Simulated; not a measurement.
The cell below belongs to a search over invented structures; it isn't taken from experiment.

Input and command of a plane-wave DFT calculation:

```yaml
crystal:
  lattice:
    - [10.7123452485, 0.0, 0.0]
    - [0.0, 3.1402750696, 0.0]
    - [0.0, 0.0, 5.1076396805]
  atoms:
    - { symbol: Zn, position: [0.0122684412, 0.5, 0.2349191593] }
    - { symbol: Zn, position: [0.9877315588, 0.5, 0.7650808407] }
    - { symbol: Zn, position: [0.4877315588, 0.5, 0.2349191593] }
    - { symbol: Zn, position: [0.5122684412, 0.5, 0.7650808407] }
    - { symbol: Zn, position: [0.25, 0.0, 0.4857266762] }
    - { symbol: Zn, position: [0.75, 0.0, 0.5142733238] }
    - { symbol: Sn, position: [0.25, 0.5, 0.9796848246] }
    - { symbol: Sn, position: [0.75, 0.5, 0.0203151754] }
    - { symbol: O, position: [0.0, 0.0, 0.5] }
    - { symbol: O, position: [0.5, 0.0, 0.5] }
basis:
  ecutwfc: 420
kpoints:
  mp_grid: { grid: [4, 10, 6] }
hamiltonian:
  xc: pbe
scf:
  occupations: { method: gaussian, width: 0.1 }
output:
  forces: true
  stress: true
  eigenvalues: true
relax:
  adjacent_minimum: "off"
  f_tol: 0.01
  max_steps: 80
  cell: { stress_tol: 0.05 }
```

```bash
dft run input.yaml --threads 1 --pin off --max-ram 2560MiB --backend cpu --events-out ev --progress --plain --runs-dir out
```

Processor: Arm Neoverse V2, 1 thread, on a host shared with other jobs.

Q: How long does it run, and how much memory does it take?

A: About 6.2 min, peak memory 0.85 GiB. It solves 68 bands at 72 k points (after reduction by symmetry) with about 3339 plane waves (on the last cell), in 34 SCF iterations over 5 ionic steps.
